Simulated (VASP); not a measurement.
# Si: stacking-fault energies

Si, Fd-3m (no. 227), 14 atoms in the cell. PBE, tilted supercell; PAW potentials Si (PBE set).

Layers: 7; Slip plane: (111); Slip vector: 1/6<112>.

## Input

INCAR.step1:
```
PREC     = Accurate       # precision mode
ENCUT    = 370            # plane-wave cutoff, eV
EDIFF    = 1E-7           # SCF threshold, eV
ISMEAR   = 0              # smearing method
SIGMA    = 0.05           # smearing width, eV
ALGO     = Normal         # electronic algorithm
LREAL    = False          # projectors in reciprocal space
LASPH    = True           # aspherical terms in the spheres
NELM     = 100            # most SCF steps
LWAVE    = False          # write WAVECAR
LCHARG   = False          # write CHGCAR
IBRION   = 2              # ionic algorithm
NSW      = 30             # ionic steps
ISIF     = 3              # what is computed and relaxed
EDIFFG   = -0.005         # ionic threshold
KPAR     = 4             
```

INCAR.step2, as INCAR.step1 but for:
```
- ENCUT = 370
- EDIFF = 1E-7
- IBRION = 2
- NSW = 30
- ISIF = 3
- EDIFFG = -0.005
+ ENCUT = 400
+ EDIFF = 1E-6
+ NCORE = 2
```

INCAR.step3, as INCAR.step2 but for:
```
+ IBRION = 2
+ NSW = 20
+ EDIFFG = -0.02
```

KPOINTS.step1:
```
k-points
0
Gamma
  7 7 7
```

KPOINTS.step2:
```
Automatic mesh
0
Gamma
  7 7 2
  0 0 0
```

POSCAR.step1:
```
Si
1.0
    0.0000000000      2.7218511900      2.7218511900
    2.7218511900      0.0000000000      2.7218511900
    2.7218511900      2.7218511900      0.0000000000
Si
2
Direct
    0.0000000000      0.0000000000      0.0000000000
    0.2500000000      0.2500000000      0.2500000000
```

POSCAR.step2:
```
Si
1.0
    2.7341591783     -2.7341591783      0.0000000000
    0.0000000000      2.7341591783     -2.7341591783
   13.6707958915     13.6707958915     10.9366367132
Si
14
Direct
    0.5714285710      0.1428571430      0.0178592860
    0.5357142860      0.0714285710      0.1250021430
    0.8571428570      0.7142857140      0.1607164290
    0.8214285710      0.6428571430      0.2678592860
    0.1428571430      0.2857142860      0.3035735710
    0.1071428570      0.2142857140      0.4107164290
    0.4285714290      0.8571428570      0.4464307140
    0.3928571430      0.7857142860      0.5535735710
    0.7142857140      0.4285714290      0.5892878570
    0.6785714290      0.3571428570      0.6964307140
    0.0000000000      0.0000000000      0.7321450000
    0.9642857140      0.9285714290      0.8392878570
    0.2857142860      0.5714285710      0.8750021430
    0.2500000000      0.5000000000      0.9821450000
```

POSCAR.step3:
```
Si
1.0
    2.7341591783     -2.7341591783      0.0000000000
    0.0000000000      2.7341591783     -2.7341591783
   13.2151026951     13.8986424897     11.1644833114
Si
14
Selective dynamics
Direct
    0.5744051190      0.1443454170      0.0178592860  F F T
    0.5565479760      0.0818454170      0.1250021430  F F T
    0.8839289290      0.7276787500      0.1607164290  F F T
    0.8660717860      0.6651787500      0.2678592860  F F T
    0.1934527380      0.3110120830      0.3035735710  F F T
    0.1755955950      0.2485120830      0.4107164290  F F T
    0.5029765480      0.8943454170      0.4464307140  F F T
    0.4851194050      0.8318454170      0.5535735710  F F T
    0.8125003570      0.4776787500      0.5892878570  F F T
    0.7946432140      0.4151787500      0.6964307140  F F T
    0.1220241670      0.0610120830      0.7321450000  F F T
    0.1041670240      0.9985120830      0.8392878570  F F T
    0.4315479760      0.6443454170      0.8750021430  F F T
    0.4136908330      0.5818454170      0.9821450000  F F T
```

POSCAR.step4:
```
Si
1.0
    2.7341591783     -2.7341591783      0.0000000000
    0.0000000000      2.7341591783     -2.7341591783
   12.7594094987     14.1264890879     11.3923299096
Si
14
Selective dynamics
Direct
    0.5773816670      0.1458336900      0.0178592860  F F T
    0.5773816670      0.0922622620      0.1250021430  F F T
    0.9107150000      0.7410717860      0.1607164290  F F T
    0.9107150000      0.6875003570      0.2678592860  F F T
    0.2440483330      0.3363098810      0.3035735710  F F T
    0.2440483330      0.2827384520      0.4107164290  F F T
    0.5773816670      0.9315479760      0.4464307140  F F T
    0.5773816670      0.8779765480      0.5535735710  F F T
    0.9107150000      0.5267860710      0.5892878570  F F T
    0.9107150000      0.4732146430      0.6964307140  F F T
    0.2440483330      0.1220241670      0.7321450000  F F T
    0.2440483330      0.0684527380      0.8392878570  F F T
    0.5773816670      0.7172622620      0.8750021430  F F T
    0.5773816670      0.6636908330      0.9821450000  F F T
```

POSCAR.step5:
```
Si
1.0
    2.7341591783     -2.7341591783      0.0000000000
    0.0000000000      2.7341591783     -2.7341591783
   12.3037163023     14.3543356861     11.6201765078
Si
14
Selective dynamics
Direct
    0.5803582140      0.1473219640      0.0178592860  F F T
    0.5982153570      0.1026791070      0.1250021430  F F T
    0.9375010710      0.7544648210      0.1607164290  F F T
    0.9553582140      0.7098219640      0.2678592860  F F T
    0.2946439290      0.3616076790      0.3035735710  F F T
    0.3125010710      0.3169648210      0.4107164290  F F T
    0.6517867860      0.9687505360      0.4464307140  F F T
    0.6696439290      0.9241076790      0.5535735710  F F T
    0.0089296430      0.5758933930      0.5892878570  F F T
    0.0267867860      0.5312505360      0.6964307140  F F T
    0.3660725000      0.1830362500      0.7321450000  F F T
    0.3839296430      0.1383933930      0.8392878570  F F T
    0.7232153570      0.7901791070      0.8750021430  F F T
    0.7410725000      0.7455362500      0.9821450000  F F T
```

POSCAR.step6:
```
Si
1.0
    2.7341591783     -2.7341591783      0.0000000000
    0.0000000000      2.7341591783     -2.7341591783
   11.8480231060     14.5821822842     11.8480231060
Si
14
Selective dynamics
Direct
    0.5833347620      0.1488102380      0.0178592860  F F T
    0.6190490480      0.1130959520      0.1250021430  F F T
    0.9642871430      0.7678578570      0.1607164290  F F T
    0.0000014290      0.7321435710      0.2678592860  F F T
    0.3452395240      0.3869054760      0.3035735710  F F T
    0.3809538100      0.3511911900      0.4107164290  F F T
    0.7261919050      0.0059530950      0.4464307140  F F T
    0.7619061900      0.9702388100      0.5535735710  F F T
    0.1071442860      0.6250007140      0.5892878570  F F T
    0.1428585710      0.5892864290      0.6964307140  F F T
    0.4880966670      0.2440483330      0.7321450000  F F T
    0.5238109520      0.2083340480      0.8392878570  F F T
    0.8690490480      0.8630959520      0.8750021430  F F T
    0.9047633330      0.8273816670      0.9821450000  F F T
```

Commands (each step's output is kept before the next begins):
```
cat potpaw_PBE.64/Si/POTCAR > POTCAR
cp INCAR.step1 INCAR
cp KPOINTS.step1 KPOINTS
cp POSCAR.step1 POSCAR
mpirun -np 8 vasp_std > vasp.out
rm WAVECAR CHG
cp INCAR.step2 INCAR
cp KPOINTS.step2 KPOINTS
cp POSCAR.step2 POSCAR
mpirun -np 8 vasp_std > vasp.out
rm WAVECAR CHG
cp INCAR.step3 INCAR
cp POSCAR.step3 POSCAR
mpirun -np 8 vasp_std > vasp.out
rm WAVECAR CHG
cp POSCAR.step4 POSCAR
mpirun -np 8 vasp_std > vasp.out
rm WAVECAR CHG
cp POSCAR.step5 POSCAR
mpirun -np 8 vasp_std > vasp.out
rm WAVECAR CHG
cp POSCAR.step6 POSCAR
mpirun -np 8 vasp_std > vasp.out
```

## Result

- Stable fault (mJ/m²): 47
- Highest of the places run (mJ/m²): 1767
- Fault area a cell (Å²): 12.948

Energy along the slip:

| Share of the slip vector | mJ/m² |
|---|---|
| 0.00 | 0 |
| 0.25 | 1125 |
| 0.50 | 1767 |
| 0.75 | 1142 |
| 1.00 | 47 |

Limits: the atoms relax along the third lattice vector alone, which leans a little with the slip; the slip tilts the cell and so moves its k mesh: energies under about 10 mJ/m² aren't resolved.

VASP 6.6.1 took 2374 s on 8 cores (Intel Xeon 6975P-C (Granite Rapids)), a shared host.
